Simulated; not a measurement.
Computed with an electronic-structure code, DFT PBE, scalar-relativistic, plane waves, PAW. Settings: cutoff 420 eV, Γ-centred meshes spaced at most about 0.3 Å⁻¹, and about 0.25 Å⁻¹ or finer for metals (2π included), Gaussian smearing. No spin polarisation in the final relaxations.

These are static total energies at zero pressure.

Two forms of Zn3CdTe4 were relaxed alike.

A.

Space group P-43m (No. 215). a = 6.288 Å, b = 6.288 Å, c = 6.288 Å, α = 90.00°, β = 90.00°, γ = 90.00°
| atom | site | symmetry | x | y | z |
| --- | --- | --- | --- | --- | --- |
| Zn | 3d | -42.m | 0.5000 | 0.0000 | 0.0000 |
| Cd | 1b | -43m | 0.5000 | 0.5000 | 0.5000 |
| Te | 4e | .3m | 0.7593 | 0.2407 | 0.7593 |

B.

Space group Cmmm (No. 65). a = 8.303 Å, b = 11.740 Å, c = 4.140 Å, α = 90.00°, β = 90.00°, γ = 90.00°
| atom | site | symmetry | x | y | z |
| --- | --- | --- | --- | --- | --- |
| Zn | 4e | ..2/m | 0.2500 | 0.2500 | 0.0000 |
| Zn | 2c | mmm | 0.5000 | 0.0000 | 0.5000 |
| Cd | 2d | mmm | 0.0000 | 0.0000 | 0.5000 |
| Te | 4g | 2mm | 0.7386 | 0.0000 | 0.0000 |
| Te | 4j | m2m | 0.5000 | 0.7563 | 0.5000 |

**Question.** Which would you expect to be lower, and how large is the difference?

**Answer.** A is lower, by 270 meV/atom. A has Zn and Cd ordered on zinc blende sites, space group P-43m (No. 215), 31.1 Å³/atom and a gap of 0.89 eV on its mesh; B has Zn and Cd ordered on rock salt sites, space group Cmmm (No. 65), 25.2 Å³/atom and no gap. Counting Te atoms around Cd and Zn (those within 1.25 times the shortest such distance or 1.15 times the sum of covalent radii), A has Zn 4, Cd 4 and B has Zn 6, Cd 6. The lower one is the more open, so pressure narrows the difference. In A, Zn has 4 Te at 2.69 Å; Cd is surrounded by 4 Te at 2.82 Å; around Te lie 3 Zn at 2.69 Å and 1 Cd at 2.82 Å. In B, Zn on a site of symmetry 2/m has 6 Te at 2.93–2.94 Å; around Cd lie 6 Te at 3.00–3.01 Å; Te on a site of symmetry 2mm is surrounded by 4 Zn at 2.87–2.94 Å and 2 Cd at 3.00 Å; 2 more sites not described. Both come from invented guesses.

Spin–orbit coupling, which can matter for Te, is left out. Kohn–Sham gaps at this level usually fall short of measured ones. The missing spin–orbit coupling can work the other way here. Cells relaxed within their symmetry can be saddle points.

Cost: of two of the runs behind this (PBE cell relaxation; inputs of 8 atoms), the shorter took 44 s of wall time and the longer 8.2 min, on one thread of Intel Xeon Platinum 8259CL (Skylake/Cascade Lake). Launch command: `dft run input.yaml --threads 1 --pin off --max-ram 2560MiB --backend cpu --events-out ev --progress --plain --runs-dir out`. The hosts were shared with other jobs. The program was a development build.
